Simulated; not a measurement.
Method: DFT PBE, scalar-relativistic, plane waves, PAW. All cells share a 420 eV cutoff and Γ-centred k meshes spaced about 0.3 Å⁻¹ or finer (0.25 for metals, 2π included). No spin polarisation.

Temperature and zero-point effects are left out.

Compare these two cells of Si4Cl, each relaxed at this level.

A.

```
Si Cl
1.0
    -2.20468    2.20468    4.60612
     2.20468   -2.20468    4.60612
     2.20468    2.20468   -4.60612
Si Cl
4 1
Direct
  0.25000 0.75000 0.50000
  0.75000 0.25000 0.50000
  0.37237 0.37237 0.00000
  0.62763 0.62763 0.00000
  0.00000 0.00000 0.00000
```

B.

```
Si Cl
1.0
     1.94119    1.12075   17.91940
    -1.94119    1.12075   17.91940
     0.00000   -2.24150   17.91940
Si Cl
8 2
Direct
  0.23839 0.23839 0.23839
  0.63007 0.63007 0.63007
  0.58597 0.58597 0.58597
  0.02201 0.02201 0.02201
  0.97799 0.97799 0.97799
  0.76161 0.76161 0.76161
  0.36993 0.36993 0.36993
  0.41403 0.41403 0.41403
  0.19976 0.19976 0.19976
  0.80024 0.80024 0.80024
```

Task: Which would you expect to be lower, and how large is the difference?

Result: B is lower, by 0.38 eV/atom. A has space group I4/mmm (No. 139), 17.9 Å³/atom and no gap on its mesh; B has space group R-3m (No. 166), 23.4 Å³/atom and a gap of 0.88 eV. Counting Si atoms around Cl (those within 1.25 times the shortest such distance or 1.15 times the sum of covalent radii, 1.27 where that leaves under three; the shortest distance is added where it exceeds 1.18 times the sum of covalent radii), A has Cl 18 from 3.2 Å and B has Cl 1. A holds Si–Si bonds in all directions (shortest 2.35 Å); B holds Si–Si nets (shortest 2.37 Å). In A, Si on a site of symmetry -4m2 has 4 Si at 2.48 Å, 4 Si at 3.12 Å and 4 Cl at 3.19 Å; Si on a site of symmetry 4mm has 5 Si at 2.35–2.48 Å and 5 Cl at 3.33–3.43 Å; Cl has 18 Si at 3.19–3.43 Å (long against covalent radii, as for large ions). In B, Si on its first site has 1 Cl at 2.08 Å and 3 Si at 2.37 Å; Si on its second site has 4 Si at 2.37 Å; around Cl lies 1 Si at 2.08 Å; 2 more sites not described. Both come from trial cells of a structure search.

No dispersion correction is applied, so the spacing and binding between layers, chains or molecules are poorly described (R-3m), and this can change margins and order among such cells. Kohn–Sham gaps at this level usually fall short of measured ones. With atoms moved at random, B came back. A had no clear such test and can be a saddle point.

Of two of the runs behind this (PBE cell relaxation; inputs of 5 to 10 atoms), the shorter took 19 s of wall time and the longer 5.3 min, on one thread of Intel Xeon 6975P-C (Granite Rapids). Launch command: `dft run input.yaml --threads 1 --pin off --max-ram 2560MiB --backend cpu --events-out ev --progress --plain --runs-dir out`. The hosts were shared, so the times are rough. The program was a development build.
